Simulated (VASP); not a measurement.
# CoS: single point with PBEsol+U

Crystal: CoS.

```
Co S
1.0
     3.10980    0.00000    0.00000
     0.00000    3.10980    0.00000
     0.00000    0.00000    3.10980
Co S
1 1
Direct
  0.00000 0.00000 0.00000
  0.50000 0.50000 0.50000
```

Measurements of this composition are mostly on another form, of space group No. 194.

| Quantity | Value |
| --- | --- |
| Program | VASP 6.6.1 |
| Task | single point |
| Functional | PBEsol |
| Potentials or basis | VASP PAW PBE potentials, release 64 (Co, S) |
| Cutoff | 520 eV |
| k mesh | 6 × 6 × 6 |
| Occupations | gaussian, width 0.05 eV |
| Spin | collinear spin, random start |
| Starting moments | [2.0, 0.0] μB |
| Hubbard terms | Co d U = 7 eV |

```
Pressure                                              : -1.1 GPa
Band gap on the k mesh                                : none (metal or under the smearing width)
Net moment                                            : 3.00 μB per cell
Site moments                                          : Co +2.76; S +0.15 μB
Valence electrons inside the program's atomic spheres : Co 7.65; S 3.71
```

Levels at points of the mesh, in eV from the Fermi level:
Spin up:
| k point | band 7 | band 8 | band 9 | band 10 | band 11 | band 12 |
| --- | --- | --- | --- | --- | --- | --- |
| (0.00, 0.00, 0.00) | -1.72 | -1.72 | -1.72 | 0.80 | 5.50 | 5.50 |
| (0.50, 0.00, 0.00) | -6.19 | -0.20 | -0.20 | 4.29 | 6.51 | 6.81 |
| (0.50, 0.50, 0.00) | -6.05 | -6.05 | -0.92 | 0.08 | 8.59 | 9.17 |
| (0.50, 0.50, 0.50) | -3.08 | -3.08 | -3.08 | 1.13 | 1.13 | 1.13 |
Spin down:
```csv
k point,band 2,band 3,band 4,band 5,band 6,band 7,band 8,band 9,band 10,band 11
"(0.00, 0.00, 0.00)",-6.29,-6.29,-1.44,-1.44,-1.44,1.31,1.31,1.31,1.45,5.87
"(0.50, 0.00, 0.00)",-8.27,-6.10,-4.66,-1.53,-1.53,1.43,2.75,2.75,4.66,6.94
"(0.50, 0.50, 0.00)",-6.04,-5.81,-5.81,-5.03,-0.09,0.31,0.74,0.74,1.16,9.56
"(0.50, 0.50, 0.50)",-5.01,-5.01,-4.97,-4.97,-4.97,1.52,1.52,1.52,2.69,2.69
```

Eigenvalues of the final occupation matrices:
```csv
site,spin,trace,eigenvalues
site 1 d,1,4.91,0.97 0.97 0.99 0.99 0.99
site 1 d,2,2.20,0.09 0.09 0.09 0.96 0.96
```

Wall time 8.7 s on 1 thread of AMD EPYC 9R45 96-Core Processor (Zen 5) (shared host), peak memory 0.12 GiB.

Caveat: the PAW data sets were made with another functional, which shifts forces and pressure a little; a cell with one magnetic atom can't hold antiferromagnetic order, which such compounds often take. The state reached can hang on the start; a lower one may exist.
